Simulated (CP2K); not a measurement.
The system is TiAs.

```
CELL_PARAMETERS angstrom
4.07516 0.00000 0.00000
2.03758 3.52919 0.00000
2.03758 1.17640 3.32735
ATOMIC_POSITIONS crystal
Ti 0.00000 0.00000 0.00000
As 0.75000 0.75000 0.75000
```

The cell was built by a generator and needn't be a form met in nature.

| Quantity | Value |
| --- | --- |
| Program | CP2K 2026.2 |
| Task | single point |
| Functional | PBE |
| Potentials or basis | POTENTIAL_UZH Ti GTH-PBE-q12, As GTH-PBE-q5; TZVP-MOLOPT-PBE-GTH basis |
| Density cutoff | 6123 eV |
| k mesh | 8 × 8 × 8 |
| Occupations | fermi-dirac, width 0.05 eV |
| Spin | no spin polarisation |

On this cell: pressure 0.7 GPa; largest force zero by symmetry; band gap on the k mesh none (metal or under the smearing width).

The same run follows on a disturbed copy (atoms moved at random, drawn with an rms of 0.05 Å):

```xyz
2
Lattice="4.0752 0.0000 0.0000 2.0376 3.5292 0.0000 2.0376 1.1764 3.3274" Properties=species:S:1:pos:R:3 pbc="T T T"
Ti   -0.0022    0.0159   -0.0017
As    6.1083    3.5201    2.4331
```

**Question.** What does the disturbed cell give?

**Answer.** The energy (extrapolated to zero smearing) moves by +9.1 meV/atom; pressure 0.8 GPa; largest force 0.589 eV/Å; band gap on the k mesh none (metal or under the smearing width).

Forces in eV/Å, atoms in the order of the input:
```
Ti  -0.016 -0.190 -0.556
As   0.016  0.193  0.556
```

Stress tensor (GPa, compression positive):
```
-1.30 -0.06 -0.05
-0.06  0.12 -0.59
-0.05 -0.59  3.63
```

Caveats: the basis of atomic orbitals isn't converged, which shifts pressures, moduli and gaps.

Time and hardware: of two timed runs behind this (PBE single point; inputs of 2 atoms), the shorter took 42 s of wall time and the longer 57 s, on one thread of Arm Neoverse V2. Launch command: `OMP_NUM_THREADS=1 cp2k.psmp -i tias_scf.inp -o tias_scf.out`. The hosts were shared with other jobs, which can slow a run.
